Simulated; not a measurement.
Theory: DFT PBE, scalar-relativistic, plane waves, PAW. All cells share a 420 eV cutoff and Γ-centred k meshes spaced about 0.3 Å⁻¹ or finer (0.25 for metals, 2π included). No spin polarisation in the final relaxations.

Temperature and zero-point effects are left out. All come from trial cells, and lower structures may exist.

Problem. These unrelaxed guesses for Ca₃P₂ are each relaxed within their symmetry. Order them by the energy at which they end, lowest first.
A.

Space group P-3m1 (No. 164). a = 4.280 Å, b = 4.280 Å, c = 6.760 Å, α = 90.00°, β = 90.00°, γ = 120.00°
```tsv
atom	site	symmetry	x	y	z
Ca	2d	3m.	0.3333	0.6667	0.6300
Ca	1a	-3m.	0.0000	0.0000	0.0000
P	2d	3m.	0.6667	0.3333	0.7700
```

B.

Space group P312 (No. 149). a = 7.800 Å, b = 7.800 Å, c = 6.500 Å, α = 90.00°, β = 90.00°, γ = 120.00°
```
atom  site  symmetry       x       y       z
  Ca    6l         1  0.6667  0.5834  0.2500
  Ca    1c       3.2  0.3333  0.6667  0.0000
  Ca    1b       3.2  0.0000  0.0000  0.5000
  Ca    1d       3.2  0.3333  0.6667  0.5000
   P    6l         1  0.0566  0.7233  0.2500
```

C.

Space group R-3c:H (No. 167). a = 6.480 Å, b = 6.480 Å, c = 17.700 Å, α = 90.00°, β = 90.00°, γ = 120.00°
```
atom  site  symmetry       x       y       z
  Ca   18e        .2  0.3060  0.3060  0.2500
   P   12c        3. 0.6667  0.3333  0.1853
```

Solution. A (ends in P-3m1, anti-La2O3 (A sesquioxide) type, 0 meV/atom), C (ends in R-3c, anti-corundum type, 10 meV/atom), B (ends in P312, 38 meV/atom).

With atoms moved at random, P-3m1, R-3c and P312 came back. Some structure types and database cells were kept out of the candidates from the start, so a known form may be missing.

Timing: 6 of the runs behind this (PBE cell relaxation; inputs of 5 to 15 atoms) took 5.4 s to 4.1 min of wall time each (median 34 s), on one thread of Intel Xeon 6975P-C (Granite Rapids). Launch command: `dft run input.yaml --threads 1 --pin off --max-ram 2560MiB --backend cpu --events-out ev --progress --plain --runs-dir out`. The hosts were shared with other jobs. The program was a development build.
